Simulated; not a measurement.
**Notes on Cs2Y2Zn2Te5**

```
Cs Y Zn Te
1.0
     4.28029    0.00377   -0.00248
     2.13296   -8.16031    0.02893
     0.00656    0.04192  -11.30511
Cs Y Zn Te
2 2 2 5
Direct
  0.71966 0.50518 0.73902
  0.24228 0.49911 0.25610
  0.99899 0.99270 0.00089
  0.00573 0.99494 0.48807
  0.48162 0.07535 0.74651
  0.53912 0.92753 0.24932
  0.37182 0.23834 0.93711
  0.61292 0.76498 0.43859
  0.63363 0.75418 0.04996
  0.40375 0.24806 0.56536
  0.96398 0.11905 0.25542
```

Level: BLYP, no spin polarisation; 420 eV; 4×3×2 (shifted by 0.5, 0, 0.5 steps) mesh; methfessel-paxton occupations (width 0.2227 eV); the program, fixed geometry.

Q: Which atom feels the largest force, and which way?

A: The largest is on Y4: 2.23 eV/Å, components (-0.05, -0.85, -2.07). It makes 136° with the line to a nearest neighbour, Te11 at 2.83 Å, pointing away from it.

Q: Metal or insulator?

A: Counting bands on this mesh leaves a gap of 0.37 eV, but it is narrow, so a finer mesh and a narrower smearing would have to settle it.

Q: Is it stable against the elements?

A: -0.89 eV an atom against the elements' usual phases (free molecules for gases, crystals otherwise, with no correction for O₂ or N₂), so it is bound against them; other compounds may still compete. Relaxing would lower it.

Q: What does the stress say?

A: The pressure is 6.2 GPa (compression positive), so with the atoms held at these fractions the cell would first expand; the forces are large, so a full relaxation may end otherwise. The principal stresses 5.4, 6.0, 7.2 GPa differ, so its shape would change too.

Origin: a cell with a point defect, so it need not be a known compound. Caveats: the k mesh is coarse if the cell is a metal; atoms or cell far from equilibrium; wide smearing; the gap is not wide against the smearing; forces of this functional can be a tenth off on these datasets.

Cost: 69 s on 2 threads of Arm Neoverse N1, with other jobs on the host, peak memory 0.93 GiB (start from a saved density). The time holds forces, stress, DOS, ELF.
